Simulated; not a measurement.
**Settings compared: LaS**

input.yaml:

```yaml
crystal:
  lattice:
    - [0.0, 2.968469, 2.968469]
    - [2.968469, 0.0, 2.968469]
    - [2.968469, 2.968469, 0.0]
  atoms:
    - { symbol: La, position: [0.0, 0.0, 0.0] }
    - { symbol: S, position: [0.5, 0.5, 0.5] }
  symmetry: { tolerance: 0.0003 }
kpoints:
  mp_grid: { grid: [5, 5, 5], shift: [0, 0, 0] }
magnetization:
  spin_polarized: false
scf:
  occupations: { method: gaussian, width: 0.0158 }
hamiltonian:
  pseudopotentials: { kind: paw }
  xc: r2scan
basis:
  ecutwfc: 500
output:
  forces: true
  stress: true
  eigenvalues: true
  write_density: true
  write_potential: true
  elf: true
  volumetric_format: npy
```

Launch command:

```bash
dft run input.yaml --threads 1 --pin off --max-ram 2560MiB --backend cpu --events-out ev --progress --plain --runs-dir out
```

Origin of the cell: a known structure type with other elements, at an estimated volume, so it need not be a known compound.

Output of this run (shortened):

```
Pseudopotentials: kind: paw
Pseudopotential: La, paw, valence charge 11, recommended cutoff 500 eV (meta_gga), La.paw
Pseudopotential: S, paw, valence charge 6, recommended cutoff 500 eV (meta_gga), S.paw
Functional definition: r2SCAN
  exchange = r2scan_x(k0 = k0, k1 = k1, a1 = a1)
  correlation = r2scan_c
Crystal: 2 atoms, lattice volume = 52.315 Å³
Basis set: ecut = 500 eV, 1363 PW (Γ), exchange–correlation on 128×128×128 points (64 copies of the dense FFT grid, shifted against one another)
Bands: 13, of which v1, the nominal top of the filled ones, is band 9 counted from 1 (8 counted from 0)
Symmetry: 48 space group operations
Space group: Fm-3m (ITA 225), of the structure as read, at distance tolerance 1.1e-3 Å
[… 7 lines left out …]
Initial density: superposition of atomic densities (neutral atoms: chi_scale 0, normalization atom), corrected by the library's trained network
Functional: x = r2scan, c = r2scan; τ floored in thin density (d = 2e-4 eV/Å³)
SCF iter   1: F=—  HF=-7175.321332 eV  Δρ=8.83e-3  dr2=5.16e-2  dr2_τ=8.24e-3
SCF iter   2: F=—  HF=-7175.362338 eV  Δρ=2.66e-3  dr2=3.07e-3  dr2_τ=9.15e-4  defer=5
SCF iter   3: F=—  HF=-7175.362005 eV  Δρ=1.37e-3  dr2=5.74e-4  dr2_τ=3.73e-5  defer=5
SCF iter   4: F=—  HF=-7175.362152 eV  Δρ=5.11e-4  dr2=8.44e-5  dr2_τ=7.30e-6  defer=5
SCF iter   5: F=—  HF=-7175.362162 eV  Δρ=7.53e-5  dr2=2.98e-6  dr2_τ=9.35e-8  defer=5
SCF iter   6: F=—  HF=-7175.362162 eV  Δρ=1.39e-5  dr2=1.26e-7  dr2_τ=5.66e-9  defer=5
SCF iter   7: F=-7175.362162 eV  HF=-7175.362162 eV  Δρ=3.25e-6  dr2=7.29e-9  dr2_τ=1.90e-10
SCF 1 converged in 7 iterations: F = -7175.362162 eV  dr2 = 7.29e-9
SCF converged after 7 iterations
Free energy (F): -7175.362162 eV
Harris-Foulkes:  -7175.362162 eV  (|F-HF|=3.08e-9)
Internal energy: -7175.360509 eV  (E = F + TS)
E sigma→0 (E₀):  -7175.361336 eV
Entropy (-TS):   -0.001653 eV (-0.826 meV/atom)
Fermi energy:    11.371694 eV
--- Per-component energies (eV) ---
  E_band       = -38.813589
  E_kinetic    = 299.359818
  E_local      = -405.987422  (includes V_loc(G=0)·N_el)
  E_nonlocal   = 122.789769
  E_hartree    = 128.590525
  E_xc         = -224.876246
  E_vxc        = -255.792968  (∫ρ·V_xc dr)
  E_paw        = -6047.811152  (= ΣΔE_a)
  E_vpaw       = -68.715496  (= ΣTr[D̂ρ^β])
  E_aug_tail   = 0.000001  (compensation charges beyond the density's cutoff)
  E_vtau       = 12.351689  (kinetic-family band-sum trace: ∫τ·v_τ [+ j·A + Jᵃ·Aᵃ] dr)
  E_ewald      = -1047.384549
  E_core_change = -0.041254  (= ΣΔE_core)
  E_smearing   = -0.001653  (= −TS)
  Σ components = -7175.362162   (vs F -7175.362162, Δ=0.00e0)
--- Forces (eV/Å), atoms counted from 1 ---
  atom   1  La    -0.000000     0.000000    -0.000000
  atom   2  S      0.000000    -0.000000     0.000000
  max |Σ_I F_I| component: 0.0 eV/Å
--- Stress (GPa, compression-positive) ---
       -1.948416       0.000000      -0.000000
        0.000000      -1.948416      -0.000000
       -0.000000       0.000000      -1.948416
  P = ⅓ Tr σ = -1.9484 GPa (-19.484 kbar)
```

The same input was run again with these changes:

1. `scf.mixing.preconditioner` default → local_kerker; `basis.ecutwfc` 500 → "450 eV"
2. `scf.n_extra_bands` default → 16; `magnetization` { spin_polarized: false } → { spin_polarized: true } (starts: random); typed moments: La1 -4, S2 1
3. `magnetization` { spin_polarized: false } → { spin_polarized: true } (starts: ferro); typed moments: La1 2, S2 2
4. `magnetization` { spin_polarized: false } → { spin_polarized: true, initial_magnetization: 40 }; `scf.max_iter` default → 75; typed moments: none

```json
{"run": "base", "end": "converged", "SCF iterations": "7", "P (GPa)": "-1.95", "max force component (eV/Å)": "0.000", "moment (μB)": "–", "ΔE(σ→0) (meV/atom)": "0"}
{"run": "1", "end": "converged", "SCF iterations": "6", "P (GPa)": "-1.95", "max force component (eV/Å)": "0.000", "moment (μB)": "–", "ΔE(σ→0) (meV/atom)": "0.74"}
{"run": "2", "end": "converged", "SCF iterations": "16", "P (GPa)": "-1.95", "max force component (eV/Å)": "0.000", "moment (μB)": "0.15", "ΔE(σ→0) (meV/atom)": "-1.73"}
{"run": "3", "end": "converged", "SCF iterations": "12", "P (GPa)": "-1.95", "max force component (eV/Å)": "0.000", "moment (μB)": "0.15", "ΔE(σ→0) (meV/atom)": "-1.73"}
{"run": "4", "end": "converged", "SCF iterations": "14", "P (GPa)": "-1.95", "max force component (eV/Å)": "0.000", "moment (μB)": "0.15", "ΔE(σ→0) (meV/atom)": "-1.73"}
```

Energies are compared only where functional, datasets, charge and starting cell are the same.

Caveats of the base run: no moments, though an odd count or open d shells may carry them; no spin-orbit coupling, though heavy elements are present; the k mesh is coarse if the cell is a metal.

Run 1: the cutoff lies below the datasets' advice.
Run 2: a starting moment was lost; typed moments were cut to what the open shells hold.
Run 3: a starting moment was lost; typed moments were cut to what the open shells hold.
Run 4: a starting moment was lost; typed moments were cut to what the open shells hold.

The base run took 2 s of wall time on 1 CPU thread(s) of a shared host, from the program's own first density.
